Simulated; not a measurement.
input.yaml:

```yaml
crystal:
  lattice:
    - [-2.1513196454, 2.1513196454, 6.9111216746]
    - [2.1513196454, -2.1513196454, 6.9111216746]
    - [2.1513196454, 2.1513196454, -6.9111216746]
  atoms:
    - { symbol: La, position: [0.0, 0.0, 0.0] }
    - { symbol: La, position: [0.75, 0.25, 0.5] }
    - { symbol: Si, position: [0.4151487874, 0.4151487874, 0.0] }
    - { symbol: Si, position: [0.1651487874, 0.6651487874, 0.5] }
    - { symbol: Si, position: [0.3348512126, 0.8348512126, 0.5] }
    - { symbol: Si, position: [0.5848512126, 0.5848512126, 0.0] }
basis:
  ecutwfc: 420
  ecutrho_ratio: 4
kpoints:
  mp_grid: { grid: [10, 10, 10] }
hamiltonian:
  xc: pbe
scf:
  occupations: { method: gaussian, width: 0.05 }
output:
  forces: true
  stress: true
  eigenvalues: true
  populations: true
magnetization:
  noncollinear: true
  spin_orbit: true
relax:
  f_tol: 0.01
  max_steps: 40
  cell: { stress_tol: 0.1, fix: [volume] }
```

Launched as:
```sh
dft run input.yaml --threads 4 --pin off --max-ram 8192MiB --backend cpu --events-out ev --progress --plain --runs-dir out
```

The compound is reported in the structure type of the start.

**Question.** What will the run give?

**Answer.** Energy lowered by 0.0 meV/atom, pressure 1.6 GPa, gap on the mesh zero (metallic) (PBE+SOC).

What the program printed, in part:

```
La: projections on atomic orbitals take those of the free atom [Kr 4d10] 4f0 5s2 5p6 5d1 6s2, of charge +0.00 (hamiltonian.pseudopotentials.projection_atoms); the dataset's partial waves leave at most 8.5e-6 of an orbital's norm unspanned inside its sphere
Pseudopotentials: kind: paw_fr
Pseudopotential: La, paw_fr, valence charge 11, recommended cutoff 420 eV (normal), La.paw#standard-fr
Pseudopotential: Si, paw_fr, valence charge 4, recommended cutoff 420 eV (normal), Si.paw#standard-fr
Crystal: 6 atoms, lattice volume = 127.944 Å³
Basis set: ecut = 420 eV, 2495 PW (Γ), FFT grids on a1+a3, a2+a3, a3, exchange–correlation on 60×60×108 points (8 copies of the dense FFT grid, shifted against one another)
Bands: 50, of which v1, the nominal top of the filled ones, is band 38 counted from 1 (37 counted from 0)
Symmetry: 16 space group operations + 16 with time reversal
Magnetic group: BNS 141.552 (UNI 1212), of the structure as read, at distance tolerance 5.0e-5 Å
k-points: 102 of 1000
Projection manifold: j_resolved (fully-relativistic pseudo-atomic orbitals)
Initial density: superposition of atomic densities (chi_scale 0.1, normalization cell, long waves kept (reshape's long-wave potential 0.00 eV rms))
Initial wavefunctions: pseudopotential atomic-orbital guess
Functional: x = pbe(κ = 0.804, μ = 0.21951), c = pbe(β = 0.06672)
```

SCF trace (energy estimate counted from the last row; the run made several SCF loops, for ionic steps, more bands or searches for a lower state, numbered loop.iteration):
| iteration | ΔE (eV) | density residual (eV) | M (μB) |
| --- | --- | --- | --- |
| 1.1 | -0.121 | 5.39e-1 | 0.00e0 |
| 1.2 | -0.066 | 3.05e-1 | 0.00e0 |
| 1.3 | 8.7e-05 | 2.81e-3 | 0.00e0 |
| 1.4 | 2.2e-04 | 4.12e-4 | 0.00e0 |
| 1.5 | 2.4e-04 | 1.55e-5 | 0.00e0 |
| 1.6 | 2.2e-04 | 4.71e-7 | 0.00e0 |
| 1.7 | 2.2e-04 | 3.84e-8 | 0.00e0 |
| 2.1 | 7.7e-05 | 2.15e-5 | 0.00e0 |
| 2.2 | 7.9e-05 | 1.28e-5 | 0.00e0 |
| 2.3 | 8.3e-05 | 1.11e-7 | 0.00e0 |
| 2.4 | 8.3e-05 | 1.35e-8 | 0.00e0 |
| 3.1 | 3.4e-05 | 6.97e-5 | 0.00e0 |
| 3.2 | 4.4e-05 | 3.81e-5 | 0.00e0 |
| … | … | … | … |
| 5.2 | 0.000 | 4.21e-9 | 0.00e0 |
| 5.3 | 0.000 | 9.84e-10 | 0.00e0 |
| 5.4 | 0.000 | 3.94e-10 | 0.00e0 |
| 5.5 | 0.000 | 1.00e-11 | 0.00e0 |

```
SCF converged after 5 iterations
Magnetization: |M| = 0.0000 μB,  M = (+0.0000, +0.0000, +0.0000) μB
Absolute magnetization: 0.0000 μB (∫|m|)
  site 0: m = (+0.0000, +0.0000, +0.0000) μB, |m| = 0.0000 μB  (R = 1.29 Å)
  site 1: m = (+0.0000, +0.0000, +0.0000) μB, |m| = 0.0000 μB  (R = 1.29 Å)
  site 2: m = (+0.0000, +0.0000, +0.0000) μB, |m| = 0.0000 μB  (R = 0.97 Å)
  site 3: m = (+0.0000, +0.0000, +0.0000) μB, |m| = 0.0000 μB  (R = 0.97 Å)
  site 4: m = (+0.0000, +0.0000, +0.0000) μB, |m| = 0.0000 μB  (R = 0.97 Å)
  site 5: m = (+0.0000, +0.0000, +0.0000) μB, |m| = 0.0000 μB  (R = 0.97 Å)
Free energy (F): -15058.046586 eV
E sigma→0 (E₀):  -15058.044594 eV
Entropy (-TS):   -0.003985 eV (-0.664 meV/atom)
Fermi energy:    11.134138 eV
--- Forces (eV/Å), atoms counted from 1 ---
  atom   1  La     0.00000000     0.00000000     0.00000000
  atom   2  La     0.00000000     0.00000000     0.00000000
  atom   3  Si     0.00000000     0.00000000    -0.00105819
  atom   4  Si     0.00000000     0.00000000    -0.00105819
  atom   5  Si     0.00000000     0.00000000     0.00105819
  atom   6  Si     0.00000000     0.00000000     0.00105819
--- Stress (GPa, compression-positive) ---
        1.600416       0.000000       0.000000
        0.000000       1.600416       0.000000
        0.000000       0.000000       1.593077
  P = ⅓ Tr σ = 1.5980 GPa (15.980 kbar)
--- Band table (eV; the first three rows and the last of 102) ---
  k-point 0: bands = ["-21.3227", "-21.3227", "-21.2663", "-21.2663", "-6.8998", "-6.8998", "-6.6957", "-6.6957", "-4.7422", "-4.7422", "-4.3492", "-4.3492", "-4.3280", "-4.3280", "-4.2108", "-4.2108", "-0.2304", "-0.2304", "2.4703", "2.4703", "2.9141", "2.9141", "7.5055", "7.5055", "7.5658", "7.5658", "8.3611", "8.3611", "8.4448", "8.4448", "8.7647", "8.7647", "8.8568", "8.8568", "10.1680", "10.1680", "10.3675", "10.3675", "11.1706", "11.1706", "11.8307", "11.8307", "12.3050", "12.3050", "12.3360", "12.3360", "12.4243", "12.4243", "12.4628", "12.4628"]
  k-point 1: bands = ["-21.3181", "-21.3181", "-21.2647", "-21.2647", "-6.9013", "-6.9013", "-6.7189", "-6.7189", "-4.7321", "-4.7321", "-4.3944", "-4.3944", "-4.3858", "-4.3858", "-4.2256", "-4.2256", "-0.0156", "-0.0156", "2.4602", "2.4602", "3.0094", "3.0094", "6.9271", "6.9271", "6.9619", "6.9619", "8.2424", "8.2424", "8.5635", "8.5635", "8.9510", "8.9510", "9.2133", "9.2133", "10.4798", "10.4798", "10.6010", "10.6010", "11.0376", "11.0376", "11.5487", "11.5487", "11.6025", "11.6025", "12.1298", "12.1298", "12.5884", "12.5884", "12.6370", "12.6370"]
  k-point 2: bands = ["-21.3059", "-21.3059", "-21.2610", "-21.2610", "-6.9056", "-6.9056", "-6.7750", "-6.7750", "-4.7022", "-4.7022", "-4.5151", "-4.5151", "-4.4859", "-4.4859", "-4.2644", "-4.2644", "0.4860", "0.4860", "2.4919", "2.4919", "3.0080", "3.0080", "6.2204", "6.2204", "6.3422", "6.3422", "7.5333", "7.5333", "8.3529", "8.3529", "9.1739", "9.1739", "9.9491", "9.9491", "10.5491", "10.5491", "10.8956", "10.8956", "10.9934", "10.9934", "11.0152", "11.0152", "11.1827", "11.1827", "12.4014", "12.4014", "12.9239", "12.9239", "13.0547", "13.0547"]
  k-point 101: bands = ["-21.2946", "-21.2946", "-21.2946", "-21.2946", "-6.7940", "-6.7940", "-6.7940", "-6.7940", "-4.5266", "-4.5266", "-4.5266", "-4.5266", "-4.3211", "-4.3211", "-4.3211", "-4.3211", "0.6599", "0.6599", "0.6599", "0.6599", "5.5082", "5.5082", "5.5082", "5.5082", "7.5794", "7.5794", "7.5794", "7.5794", "8.7192", "8.7192", "8.7192", "8.7192", "8.8134", "8.8134", "8.8134", "8.8134", "11.4115", "11.4115", "11.4115", "11.4115", "12.1327", "12.1327", "12.1327", "12.1327", "12.8158", "12.8158", "12.8158", "12.8158", "13.0337", "13.0337"]
--- Relaxed structure (4 steps of the walk, 4 accepted, 1 SCFs on fresh bases) ---
  F+E_penalty+E_count = -15058.04658627 eV   max|allowed force component| = 1.058e-3 eV/Å   (the final SCF, on the basis selected at the relaxed cell)
  cell:  # Å, volume = 127.9436 Å³
    - [-2.14861, 2.14861, 6.92856]
    - [2.14861, -2.14861, 6.92856]
    - [2.14861, 2.14861, -6.92856]
  atoms:
    - { symbol: La, position: [0.00000, 0.00000, 0.00000] }
    - { symbol: La, position: [0.75000, 0.25000, 0.50000] }
    - { symbol: Si, position: [0.41516, 0.41516, 0.00000] }
    - { symbol: Si, position: [0.16516, 0.66516, 0.50000] }
    - { symbol: Si, position: [0.33484, 0.83484, 0.5] }
    - { symbol: Si, position: [0.58484, 0.58484, 0.00000] }
--- Löwdin populations: 6 sites ---
  site symbol       q [e]
     0     La     10.8265
     1     La     10.8265
     2     Si      4.0232
     3     Si      4.0232
     4     Si      4.0232
     5     Si      4.0232
```

Run time: 120 s on 4 threads of Intel(R) Xeon(R) 6975P-C (Granite Rapids) (shared host), peak memory 1.6 GiB.

Total energies depend on the potentials used, so only differences within one code and one set of settings carry meaning.
